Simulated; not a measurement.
# Al (diamond type): a single-point run

Aim: a sound single-point run of Al (diamond type). The structure is shown as the input types it.

Program: an electronic-structure code. Level of theory: DFT, LDA, PAW with the program's default frozen-core files, scalar-relativistic. These are calculated values, not measurements.

## 1. The structure to begin with

The structure is cubic, space group Fd-3m (No. 227). The conventional cell has a = 5.953 Å, b = 5.953 Å, c = 5.953 Å, α = 90.00°, β = 90.00°, γ = 90.00°. Al (site symmetry -43m) is surrounded by 4 Al at 2.58 Å.

As a file:

```cif
data_structure
_symmetry_space_group_name_H-M 'Fd-3m:1'
_symmetry_Int_Tables_number 227
_cell_length_a 5.9525
_cell_length_b 5.9525
_cell_length_c 5.9525
_cell_angle_alpha 90.000
_cell_angle_beta 90.000
_cell_angle_gamma 90.000
_cell_volume 210.91
loop_
_atom_site_label
_atom_site_type_symbol
_atom_site_symmetry_multiplicity
_atom_site_Wyckoff_symbol
_atom_site_fract_x
_atom_site_fract_y
_atom_site_fract_z
_atom_site_occupancy
Al1 Al 8 b 0.00000 0.50000 0.00000 1
```

## 2. The calculation

File input.yaml:

```yaml
crystal:
  lattice:
    - [0.0, 2.9762587008, 2.9762587008]
    - [2.9762587008, 0.0, 2.9762587008]
    - [2.9762587008, 2.9762587008, 0.0]
  atoms:
    - { symbol: Al, position: [-0.125, -0.125, -0.125] }
    - { symbol: Al, position: [0.125, 0.125, 0.125] }
kpoints:
  mp_grid: { grid: [12, 12, 12] }
  band_path:
    path:
      - [0.0, 0.0, 0.0]
      - [0.5, 0.0, 0.5]
      - [0.625, 0.25, 0.625]
      - [0.375, 0.375, 0.75]
      - [0.0, 0.0, 0.0]
      - [0.5, 0.5, 0.5]
      - [0.5, 0.25, 0.75]
      - [0.5, 0.0, 0.5]
    npoints: 8
scf:
  occupations: { method: fermi_dirac, width: 0.08 }
  max_iter: 50
hamiltonian:
  xc: lda
  pseudopotentials: { kind: paw }
output:
  forces: true
  stress: true
  eigenvalues: true
  populations: true
basis:
  ecutwfc: "80 eV"
```

Launch:

```
$ dft run input.yaml --threads 1 --pin off --max-ram 2048MiB --backend cpu --events-out ev --progress --plain --runs-dir out
```

Q: Will this input give a usable result? If not, why, and what should change?

This run ends as converged, with warnings (cutoff below recommended). Its log warns: «basis.ecutwfc = 80 eV is below the records' recommended 420 eV ...»

The suspect setting: basis.ecutwfc is 80 eV. The basis cutoff is far too low: the plane waves can't represent the orbitals near the cores. The potentials' recommended cutoff is 420 eV.

The test: delete basis.ecutwfc (the default then holds).

Timing: of two timed runs behind this (inputs of 2 atoms), the shorter took 0.71 s of wall time and the longer 2.6 s, on one thread of Arm Neoverse V1. The hosts were shared with other jobs. The program was a development build.
